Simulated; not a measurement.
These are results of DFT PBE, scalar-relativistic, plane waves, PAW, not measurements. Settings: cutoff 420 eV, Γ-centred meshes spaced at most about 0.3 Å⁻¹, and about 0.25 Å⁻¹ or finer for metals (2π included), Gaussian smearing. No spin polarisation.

Energies over the elements count from the elements' standard structures at the same level (O₂ as a molecule), with no fitted energy shifts.

All energies are static (0 K, no zero-point motion). Larger cells and other orderings weren't all tried, so the list isn't exhaustive. These runs have no spin–orbit coupling, which can matter for Sb.

A search for Cd₄SbO gave 5 distinct relaxed structures. Coordination counts Cd or Sb atoms around O (for each partner element, those within 1.25 times its shortest distance or 1.15 times the sum of covalent radii, where it is the nearest in units of that sum or under 1.3; the shortest distance is added where it is long for a bond). Cells relaxed within their symmetry can be saddle points.

Q: What is the best candidate for Cd₄SbO?

A: The one with space group P4/mmm (No. 123), reached from: GdYH4 type (P4/mmm). It has a = 4.436 Å, c = 7.060 Å, 23.2 Å³/atom, no gap on the mesh. Around Cd lie 2 O at 2.66 Å, 1 Cd at 2.92 Å, 2 Sb at 3.03 Å and 4 Cd at 3.14 Å; Sb is surrounded by 8 Cd at 3.03 Å; O is surrounded by 8 Cd at 2.66 Å. Its energy over the elements is −0.06 eV/atom. It lies below the elements, which doesn't yet make it stable against other compounds or structures. An observed structure of this formula, if there is one, may be missing.

```cif
data_structure
_symmetry_space_group_name_H-M 'P4/mmm'
_symmetry_Int_Tables_number 123
_cell_length_a 4.4361
_cell_length_b 4.4361
_cell_length_c 7.0603
_cell_angle_alpha 90.000
_cell_angle_beta 90.000
_cell_angle_gamma 90.000
_cell_volume 138.94
loop_
_atom_site_label
_atom_site_type_symbol
_atom_site_symmetry_multiplicity
_atom_site_Wyckoff_symbol
_atom_site_fract_x
_atom_site_fract_y
_atom_site_fract_z
_atom_site_occupancy
Cd1 Cd 4 i 0.50000 0.00000 0.70710 1
Sb1 Sb 1 a 0.00000 0.00000 0.00000 1
O1 O 1 d 0.50000 0.50000 0.50000 1
```

Q: How much higher is the F-43m structure with 21.9 Å³/atom and coordination O 12 from 3.3 Å (reached from: YbCdCu4 type (F-43m))?

A: 0.35 eV/atom. It has no gap on its mesh.

Q: How much higher is the F-43m structure with 30.2 Å³/atom and coordination O 4 (reached from: random cell)?

A: 39 meV/atom. It has no gap on its mesh.
